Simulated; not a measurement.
**Structure relaxation of CsZn3**

Theory: DFT PBE, scalar-relativistic, plane waves, PAW. Cutoff 420 eV, Γ-centred k mesh, Gaussian smearing, no spin polarisation in the final step.

The start puts CsZn3 on the BiF3 (D0_3) structure type (Fm-3m, No. 225), with Cs in place of Bi, Zn in place of F, at a guessed volume.

```yaml
crystal:
  lattice:
    - [0.00000, 3.68607, 3.68607]
    - [3.68607, 0.00000, 3.68607]
    - [3.68607, 3.68607, 0.00000]
  atoms:
    - { symbol: Cs, position: [0.00000, 0.00000, 0.00000] }
    - { symbol: Zn, position: [0.50000, 0.50000, 0.50000] }
    - { symbol: Zn, position: [0.25000, 0.25000, 0.25000] }
    - { symbol: Zn, position: [0.75000, 0.75000, 0.75000] }
```

Cell and atoms relax at zero pressure; the relaxation can't lower the symmetry of the start. After a coarse first stage the cell is made exact in the group found at 0.06 Å.

The zero of energy is the elements' standard structures at the same level; no fitted shifts are applied.

Problem. Describe the relaxed structure.

Solution. It keeps Fm-3m (No. 225). The result has the BiF3 (D0_3) structure. Conventional cell: a = 8.001 Å. Cs has 8 Zn at 3.46 Å and 6 Zn at 4.00 Å; Zn on Wyckoff site b (1 atom of the primitive cell) is coordinated by 8 Zn at 3.46 Å and 6 Cs at 4.00 Å; around Zn on Wyckoff site c (2 atoms of the primitive cell) lie 4 Cs at 3.46 Å, 4 Zn at 3.46 Å and 6 Zn at 4.00 Å.

Space group Fm-3m (No. 225). a = 8.001 Å, b = 8.001 Å, c = 8.001 Å, α = 90.00°, β = 90.00°, γ = 90.00°
| atom | site | symmetry | x | y | z |
| --- | --- | --- | --- | --- | --- |
| Cs | 4a | m-3m | 0.0000 | 0.0000 | 0.0000 |
| Zn | 4b | m-3m | 0.5000 | 0.0000 | 0.0000 |
| Zn | 8c | -43m | 0.2500 | 0.7500 | 0.7500 |

Problem. What are its volume, energy, density and gap?

Solution. The volume per atom is 32.01 Å³ and the density is 4.27 g/cm³. The energy over the elements is 0.41 eV/atom. The gap on the 10×10×10 mesh is 0 eV (a metal).

The final run used a 10×10×10 mesh on its 4-atom cell and 0.10 eV smearing. For metals, differences of a few meV/atom aren't resolved. A structure relaxed within its symmetry needn't be a true minimum. The steps took roughly 26 core-seconds in all.

Cost: 3 runs of about 0.44 core-minutes in all, on Intel Xeon 6975P-C (Granite Rapids) (shared hosts).